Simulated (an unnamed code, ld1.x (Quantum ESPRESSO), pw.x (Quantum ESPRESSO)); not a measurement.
**Equation-of-state test of one TM potential (N)**

N, norm-conserving Troullier–Martins (Kleinman–Bylander form), made with ld1.x (Quantum ESPRESSO) 7.5 (PBE, scalar-relativistic). Core [He], reference 2s2 2p3. Waves: 2s (bound): rc 1.05 bohr; 3d channel at 0.45 Ry: rc 1.50 bohr; 2p (bound): rc 1.40 bohr. Local part: the p channel. Core correction: none.

Atomic tests: cutoffs needed: 60 Ry and 120 Ry (the cutoffs (Ry, on a coarse ladder) from which the occupation-weighted sum of valence levels, in a spherical-Bessel basis at the reference potential, stays within 10 and 1 mRy of its value at 400 Ry); ghost test: no extra level below or beside the all-electron valence levels (s, d, p, f tested) (spherical-Bessel basis up to 400 Ry, 20 bohr box); largest excitation error: +948 meV (all-electron minus pseudo) for 2s1 2p0, out of 7 test configurations.

Crystal test: diamond N in pw.x 7.5, no spin, 11³ k-points, Fermi–Dirac smearing 0.01 Ry, cutoffs 145/580 Ry. The reference is all-electron LAPW (unnamed code) with the same functional, mesh and smearing; V0 and B0 come from Birch–Murnaghan fits to the pressures at five volumes. Errors are pseudo minus all-electron; Δ is the rms difference of the E(V) curves that follow from these fits, minima aligned, over ±6 % about the mean V0. Mesh and smearing are coarse, so the numbers serve the comparison and aren't converged zero-temperature values; the lattice is a test structure that the element need not adopt. Spin polarisation is left out.

All-electron: a0 = 4.185 Å (V0 = 9.16 Å³/atom), B0 = 154.7 GPa.

How far does the potential miss the all-electron equation of state?

mean pressure error (GPa): +1.52; a0 (Å): 4.199; a0 error (%): +0.33; B0 error (%): -0.4; Δ (meV/atom): 3.0.

```
V (Å³/atom)  P all-electron (GPa)  P pseudo (GPa)
      8.751                  7.68            9.44
      8.982                  3.20            4.83
      9.212                 -0.81            0.70
      9.442                 -4.42           -3.01
      9.673                 -7.65           -6.34
```

At the middle volume, how do free energy and pressure move when the wave cutoff is lowered (ecutrho kept at four times it)?

| cutoff (Ry) | shift of F (meV/atom) | shift of P (GPa) |
| --- | --- | --- |
| 65 | +85.2 | -1.77 |
| 87 | +56.4 | -1.78 |
| 116 | +9.9 | -1.12 |

The run at the middle volume (56 k-points, 7 iterations) took about 33 s on one core of a shared host (Neoverse-V1, 32 threads, 247 GiB, load 15).
